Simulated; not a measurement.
Method: DFT PBE, scalar-relativistic, plane waves, PAW. Cutoff 420 eV, Γ-centred meshes of about 0.25 Å⁻¹ or finer for metals and 0.3 Å⁻¹ for insulators (2π included), Gaussian smearing. No spin polarisation.

All energies are static (0 K, no zero-point motion).

Two forms of Ba2Tl3C were relaxed alike.

1. Space group C2/m (No. 12), monoclinic, a = 6.458 Å, b = 6.595 Å, c = 9.646 Å, β = 105.2°. Around Ba lie 1 C at 2.83 Å, 9 Tl at 3.59–3.91 Å, 1 Ba at 4.18 Å and 4 Ba at 4.61 Å; around Tl on a site of symmetry 2/m lie 2 Tl at 3.68 Å and 8 Ba at 3.78–3.91 Å; Tl on a site of symmetry m has 1 C at 2.27 Å, 1 Tl at 3.07 Å, 5 Ba at 3.59–3.66 Å, 2 C at 3.64 Å and 1 Tl at 3.68 Å; C has 2 Tl at 2.27 Å and 2 Ba at 2.83 Å.

2. Space group P3m1 (No. 156), trigonal, a = 4.151 Å, c = 12.854 Å. Ba on its first site is surrounded by 3 C at 2.83 Å, 3 Tl at 3.49 Å, 3 Tl at 3.79 Å and 6 Ba at 4.15 Å; around Ba on its second site lie 6 Tl at 3.48–3.60 Å, 6 Ba at 4.15 Å and 3 C at 4.28 Å; Tl on its first site is surrounded by 3 C at 2.61 Å and 6 Ba at 3.48–3.49 Å; around Tl on its second site lie 3 Tl at 3.23 Å, 3 Ba at 3.60 Å and 6 Tl at 4.15 Å; around C lie 3 Tl at 2.61 Å, 3 Ba at 2.83 Å, 6 C at 4.15 Å and 3 Ba at 4.28 Å; 1 more site not described.

**Question.** Which form is favoured at zero pressure, and by what margin per atom?

**Answer.** Cell 2 is lower, by 45 meV/atom. Cell 1 has space group C2/m (No. 12), 33.0 Å³/atom and no gap on its mesh; cell 2 has space group P3m1 (No. 156), 32.0 Å³/atom and no gap. Counting Ba or Tl atoms around C (for each partner element, those within 1.25 times its shortest distance or 1.15 times the sum of covalent radii, where it is the nearest in units of that sum or under 1.3; a plus sign parts groups by distance over the sum of covalent radii), cell 1 has C 4 and cell 2 has C 3+3. The denser one is the lower, and pressure would at first widen the difference. Even the lower one lies +0.24 eV/atom against the reference forms of the elements (uncorrected), so neither is stable at this level. Both come from trial cells of a structure search, whose lowest cell (Immm, 32.2 Å³/atom) lies 72 meV/atom below the lower of the two.

These runs have no spin–orbit coupling, which can matter for Tl. Cells relaxed within their symmetry can be saddle points. Some candidate types were left out of the draw beforehand, so a known form may be missing.

Timing: 3 of the runs behind this (PBE cell relaxation; inputs of 6 atoms) needed 5 to 11 min of wall time each, on one thread of Arm Neoverse V1. Launch command: `dft run input.yaml --threads 1 --pin off --max-ram 2560MiB --backend cpu --events-out ev --progress --plain --runs-dir out`. The hosts were shared, and the program was a development build.
